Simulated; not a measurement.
The calculation used DFT PBE, scalar-relativistic, plane waves, PAW. All cells share a 420 eV cutoff and Γ-centred k meshes spaced at most about 0.3 Å⁻¹ (2π included). No spin polarisation.

These are static total energies at zero pressure.

Compare these two cells of Zn₄Se₃S, each relaxed at this level.

A.

```cif
data_structure
_symmetry_space_group_name_H-M 'P-43m'
_symmetry_Int_Tables_number 215
_cell_length_a 5.6590
_cell_length_b 5.6590
_cell_length_c 5.6590
_cell_angle_alpha 90.000
_cell_angle_beta 90.000
_cell_angle_gamma 90.000
_cell_volume 181.23
loop_
_atom_site_label
_atom_site_type_symbol
_atom_site_symmetry_multiplicity
_atom_site_Wyckoff_symbol
_atom_site_fract_x
_atom_site_fract_y
_atom_site_fract_z
_atom_site_occupancy
Zn1 Zn 4 e 0.75656 0.75656 0.75656 1
Se1 Se 3 c 0.50000 0.50000 0.00000 1
S1 S 1 a 0.00000 0.00000 0.00000 1
```

B.

```cif
data_structure
_symmetry_space_group_name_H-M 'I-42m'
_symmetry_Int_Tables_number 121
_cell_length_a 5.6603
_cell_length_b 5.6603
_cell_length_c 11.3142
_cell_angle_alpha 90.000
_cell_angle_beta 90.000
_cell_angle_gamma 90.000
_cell_volume 362.50
loop_
_atom_site_label
_atom_site_type_symbol
_atom_site_symmetry_multiplicity
_atom_site_Wyckoff_symbol
_atom_site_fract_x
_atom_site_fract_y
_atom_site_fract_z
_atom_site_occupancy
Zn1 Zn 8 i 0.25843 0.74157 0.12174 1
Se1 Se 4 d 0.00000 0.50000 0.25000 1
Se2 Se 2 a 0.00000 0.00000 0.00000 1
S1 S 2 b 0.50000 0.50000 0.00000 1
```

**Question.** Which placement of the atoms is lower in energy, and by how much?

**Answer.** They are level within the accuracy (2 meV/atom apart, with B the lower in these runs). The two share one framework of sites and differ in which element sits where. A has Se and S ordered on zinc blende sites, space group P-43m (No. 215), 22.7 Å³/atom and a gap of 1.32 eV on its mesh; B has Se and S ordered on zinc blende sites, space group I-42m (No. 121), 22.7 Å³/atom and a gap of 1.34 eV. Counting S or Se atoms around Zn (for each partner element, those within 1.25 times its shortest distance or 1.15 times the sum of covalent radii, where it is the nearest in units of that sum or under 1.3), A and B both have Zn 4. Both come from invented guesses. Shaken at random and relaxed again, B came back.

Kohn–Sham gaps at this level usually fall short of measured ones. Cells without such a test can be saddle points.
